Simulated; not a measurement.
## What a trial cell of Cs3Se relaxes into

Theory: DFT PBE, scalar-relativistic, plane waves, PAW. Cutoff 420 eV, Γ-centred k mesh, Gaussian smearing, no spin polarisation in the final step.

The start puts Cs3Se on the Cu3Au (L1_2) structure type (Pm-3m, No. 221), with Se in place of Au, Cs in place of Cu, at a guessed volume.

```
Cs Se
1.0
     5.41542    0.00000    0.00000
     0.00000    5.41542    0.00000
     0.00000    0.00000    5.41542
Cs Se
3 1
Direct
  0.00000 0.50000 0.50000
  0.50000 0.00000 0.50000
  0.50000 0.50000 0.00000
  0.00000 0.00000 0.00000
```

Cell and atoms relax at zero pressure; the relaxation can't lower the symmetry of the start.

Formation energies are uncorrected and refer to the elements' standard structures at the same level.

(1) What does it relax into?

(2) What are its volume, energy, density and gap?

Results:

(1) It keeps Pm-3m (No. 221). The result has the Cu3Au (L1_2) structure. Conventional cell: a = 5.820 Å. Cs is coordinated by 4 Se at 4.12 Å and 8 Cs at 4.12 Å; Se has 12 Cs at 4.12 Å.

```
Cs Se
1.0
     5.82012    0.00000    0.00000
     0.00000    5.82012    0.00000
     0.00000    0.00000    5.82012
Cs Se
3 1
Direct
  0.00000 0.50000 0.50000
  0.50000 0.00000 0.50000
  0.50000 0.50000 0.00000
  0.00000 0.00000 0.00000
```

(2) The volume per atom is 49.29 Å³. The density is 4.02 g/cm³, the energy over the elements is -0.57 eV/atom and the gap on the 8×8×8 mesh is 0 eV (a metal).

The final run used a 8×8×8 mesh on its 4-atom cell and 0.10 eV smearing. The k mesh leaves about 4 meV/atom of noise in metals. A structure relaxed within its symmetry needn't be a true minimum. The steps took about 2.1 core-minutes in all.